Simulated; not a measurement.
The elements of this relaxed trial crystal are hidden behind letters.

```
lattice vectors (Å)
   4.6140    0.0000    0.0000
   0.0000    4.6140    0.0000
   0.0000    0.0000   13.0737
fractional positions
X 0.0000 0.0000 0.0000
Z 0.5000 0.5000 0.7577
Z 0.0000 0.0000 0.5000
Z 0.5000 0.5000 0.2423
Q 0.5000 0.0000 0.8876
Q 0.0000 0.5000 0.6289
Q 0.5000 0.0000 0.3711
Q 0.0000 0.5000 0.1124
```

Theory: DFT PBE, scalar-relativistic, plane waves, PAW. Plane waves to 420 eV, an 8×8×4 mesh through Γ for the 8-atom cell and 0.10 eV Gaussian smearing; no spin polarisation.

* Space group: P-4m2 (No. 115)
* Conventional cell: a = 4.614 Å, c = 13.074 Å
* Volume per atom: 34.79 Å³
* Density: 5.12 g/cm³
* Formation energy: −0.13 eV/atom
* Gap on the 8×8×4 mesh of the 8-atom cell: 0 eV (the bands meet within 0.015 eV)

Energies are uncorrected and count from the elements' standard states at the same level.

Q: X is a p-block element of period 3, Z is a p-block element of period 5 and Q is a p-block element of period 5. Which elements are they?

A: X = Al, Z = In, Q = Sb, so the formula is AlIn3Sb4. Density times volume gives a mean mass of 5.12 × 34.79/1.6605 = 107.3 u per atom, and this set has 107.3 u. Al is surrounded by 4 Sb at 2.74 Å; In on a site of symmetry 2mm has 4 Sb at 2.86 Å; Sb on its first site has 2 Al at 2.74 Å and 2 In at 2.86 Å; 2 more sites not described. Other sets within the hints have nearly the same mass, so mass alone doesn't settle it; this one was computed.

These runs have no spin–orbit coupling, which can matter for Sb. The zero gap may come from the functional, which often closes small gaps. A structure relaxed within its symmetry needn't be a true minimum.

Wall time of the runs with 8 atoms in the input, where recorded: PBE single point, 20 s; PBE cell relaxation (2 runs), 2.3 to 11 min each. They ran on one thread of Intel Xeon at 2.5 GHz (Skylake/Cascade Lake). Launch command: `dft run input.yaml --threads 1 --pin off --max-ram 2560MiB --backend cpu --events-out ev --progress --plain --runs-dir out`. This isn't a like-for-like benchmark. The hosts were shared, and the program was a development build.
